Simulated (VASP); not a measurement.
Wanted: the native input for a VASP 6.6.1 run.

```
Task                   : single point
Functional             : PBE
Potentials or basis    : VASP PAW PBE potentials, release 64 (Ag, Ta_pv, O)
Cutoff                 : 520 eV
k mesh                 : 6 × 6 × 6
Occupations            : fermi-dirac, width 0.02 eV
Spin                   : no spin polarisation
Dipole correction      : no
Further INCAR settings : ALGO = Normal; EDIFF = 1e-06; NBANDS = 28
```

The structure of TaAgO3 lies in POSCAR:

```
TaAgO3
1.0
    3.9576874467      0.0000000000      0.0000000000
    0.0000000000      3.9576874467      0.0000000000
    0.0000000000      0.0000000000      3.9576874467
Ag Ta O
1 1 3
Direct
    0.0000000000      0.0000000000      0.0000000000
    0.5000000000      0.5000000000      0.5000000000
    0.5000000000      0.5000000000      0.0000000000
    0.5000000000      0.0000000000      0.5000000000
    0.0000000000      0.5000000000      0.5000000000
```

The cell was built by a generator and needn't be a form met in nature.

One way to write it, as run:

INCAR

```
PREC = Accurate
ENCUT = 520
EDIFF = 1E-6
ISMEAR = -1
SIGMA = 0.02
LREAL = F
LASPH = T
NELM = 80
ALGO = Normal
ISIF = 2
LWAVE = F
LCHARG = F
GGA = PE
NBANDS = 28
```

KPOINTS

```
regular mesh
0
Gamma
  6 6 6
```

Potentials or basis: VASP PAW PBE potentials, release 64 (Ag, Ta_pv, O).

Launch:

```console
$ cat potpaw_PBE.64/Ag/POTCAR potpaw_PBE.64/Ta_pv/POTCAR potpaw_PBE.64/O/POTCAR > POTCAR
$ mpirun -np 1 vasp_std > vasp.out
```

It gave:

- Pressure: 6.3 GPa
- Band gap on the k mesh: 1.75 eV, indirect (least direct gap 2.24 eV)

Caveat: spin-orbit coupling is left out, which moves the levels of the heavy elements.

It took 15 s on 1 thread of Intel(R) Xeon(R) 6975P-C (Granite Rapids), with other jobs on the host, peak memory 0.18 GiB.
